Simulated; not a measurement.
An ordered 8-atom cell of AlGa3N4 on the wurtzite lattice (P3m1), relaxed with r2SCAN. The symmetry is P3m1 (No. 156, trigonal); a = 3.163 Å, c = 10.278 Å in the conventional setting, 11.13 Å³ an atom. Al is surrounded by 4 N at 1.89–1.91 Å; Ga is surrounded by 4 N at 1.94–1.95 Å; Ga is surrounded by 4 N at 1.94–1.96 Å; N is surrounded by 1 Al at 1.89 Å and 3 Ga at 1.94 Å; N is surrounded by 4 Ga at 1.94–1.95 Å; N is surrounded by 3 Al at 1.91 Å and 1 Ga at 1.96 Å.

```cif
data_structure
_symmetry_space_group_name_H-M 'P 1'
_symmetry_Int_Tables_number 1
_cell_length_a 3.1633
_cell_length_b 3.1633
_cell_length_c 10.2778
_cell_angle_alpha 90.000
_cell_angle_beta 90.000
_cell_angle_gamma 120.000
_cell_volume 89.07
loop_
_atom_site_label
_atom_site_type_symbol
_atom_site_fract_x
_atom_site_fract_y
_atom_site_fract_z
_atom_site_occupancy
Al1 Al 0.33333 0.66667 0.99890 1
Ga1 Ga 0.33333 0.66667 0.49936 1
Ga2 Ga 0.66667 0.33333 0.24668 1
Ga3 Ga 0.66667 0.33333 0.75248 1
N1 N 0.33333 0.66667 0.18297 1
N2 N 0.33333 0.66667 0.68955 1
N3 N 0.66667 0.33333 0.43680 1
N4 N 0.66667 0.33333 0.94326 1
```

4 runs of the program on this cell differ in the functional (and in the settings that go with it). Levels are in eV from each run's valence top; v1 is the last filled band, c1 the first empty one.

Run A, mean stress -0.2 GPa (compression positive):
```tsv
point	v2	v1	c1	c2
Γ	0.00	0.00	3.64	5.88
M	-1.83	-1.06	5.70	5.93
K	-1.57	-1.42	6.22	7.97
A	-0.05	-0.05	4.59	4.96
L	-1.43	-1.32	5.46	5.93
H	-2.22	-2.14	6.91	7.20
```

Run B, mean stress -0.3 GPa (compression positive):
```tsv
point	v2	v1	c1	c2
Γ	0.00	0.00	4.34	6.62
M	-1.84	-1.07	6.43	6.67
K	-1.58	-1.43	6.95	8.71
A	-0.06	-0.06	5.31	5.68
L	-1.44	-1.33	6.19	6.66
H	-2.25	-2.16	7.65	7.94
```

Run C, mean stress 0.0 GPa (compression positive):
```tsv
point	v2	v1	c1	c2
Γ	0.00	0.00	2.80	4.98
M	-1.76	-1.01	4.95	5.16
K	-1.50	-1.38	5.51	7.09
A	-0.05	-0.05	3.73	4.12
L	-1.37	-1.25	4.71	5.16
H	-2.11	-2.06	6.18	6.45
```

Run D, mean stress +5.8 GPa (compression positive):
```tsv
point	v2	v1	c1	c2
Γ	0.00	0.00	2.35	4.45
M	-1.70	-0.98	4.41	4.66
K	-1.44	-1.33	5.04	6.48
A	-0.05	-0.05	3.29	3.63
L	-1.32	-1.22	4.19	4.66
H	-2.05	-2.02	5.66	5.97
```

Question: Match the runs to PBE, r2SCAN, HSE06, PBE0.

Answer: A is HSE06, B is PBE0, C is r2SCAN, D is PBE. In order of the gap: PBE 2.35, r2SCAN 2.80, HSE06 3.64, PBE0 4.34 eV.

These are computed values for a spin-unpolarised cell that may be hypothetical; none is a measurement.

The program warns that its thresholds are loose for a hybrid's stress.

The meshes of the hybrids are coarse, so their gaps aren't converged to the digits shown.
